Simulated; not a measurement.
The calculation used DFT PBE, scalar-relativistic, plane waves, PAW. Settings: cutoff 420 eV, Γ-centred meshes spaced at most about 0.3 Å⁻¹, and about 0.25 Å⁻¹ or finer for metals (2π included), Gaussian smearing. Collinear spin in cells that started with moments and kept them past the coarse steps, no spin elsewhere.

Temperature and zero-point effects are left out. All come from trial cells, and lower structures may exist.

Problem. Order these relaxed structures of Ti2Ag by energy, lowest first, with the energy over the lowest of them.
A. Space group P6/mmm (No. 191), hexagonal, a = 4.667 Å, c = 2.787 Å. Around Ti lie 5 Ti at 2.69–2.79 Å and 6 Ag at 3.03 Å; Ag has 2 Ag at 2.79 Å and 12 Ti at 3.03 Å.
B. Space group P4_2/nmc (No. 137), tetragonal, a = 2.801 Å, c = 14.097 Å. Ti has 8 Ti at 2.77–2.80 Å and 2 Ag at 2.91 Å; Ag is surrounded by 4 Ag at 2.80 Å and 4 Ti at 2.91 Å.
C. Space group P6_3/mmc (No. 194), hexagonal, a = 2.925 Å, c = 14.151 Å. Ti has 9 Ti at 2.77–2.92 Å and 3 Ag at 2.97 Å; Ag is surrounded by 6 Ag at 2.92 Å and 6 Ti at 2.97 Å.
D. Space group P4/mmm (No. 123), tetragonal, a = 2.816 Å, c = 6.912 Å. Around Ti lie 1 Ti at 2.61 Å, 4 Ti at 2.82 Å and 4 Ag at 2.93 Å; around Ag lie 4 Ag at 2.82 Å and 8 Ti at 2.93 Å.

Solution. C (0 meV/atom), B (86 meV/atom), A (181 meV/atom), D (301 meV/atom). Forms: C Ti and Ag ordered on hcp sites, P6_3/mmc, no spin; B P4_2/nmc, no spin; A P6/mmm, moments up to 1.1 μB; D P4/mmm, moments up to 0.9 μB. Counting all near atoms (those within 1.25 times the shortest distance at each site): C has Ti 12, Ag 12; B has Ti 10, Ag 8; A has Ti 11, Ag 14; D has Ti 9, Ag 12. Even the lowest lies +0.06 eV/atom against the elements.

The magnetic state reached may not be the lowest. Cells relaxed within their symmetry can be saddle points. Some types were kept out of the candidates beforehand, so the set may lack a known form.

Timing: 4 of the runs behind this (PBE cell relaxation; inputs of 3 to 6 atoms) needed 60 s to 3.1 min of wall time each, on one thread of Arm Neoverse V2. Launch command: `dft run input.yaml --threads 1 --pin off --max-ram 2560MiB --backend cpu --events-out ev --progress --plain --runs-dir out`. The hosts were shared, and the program was a development build.
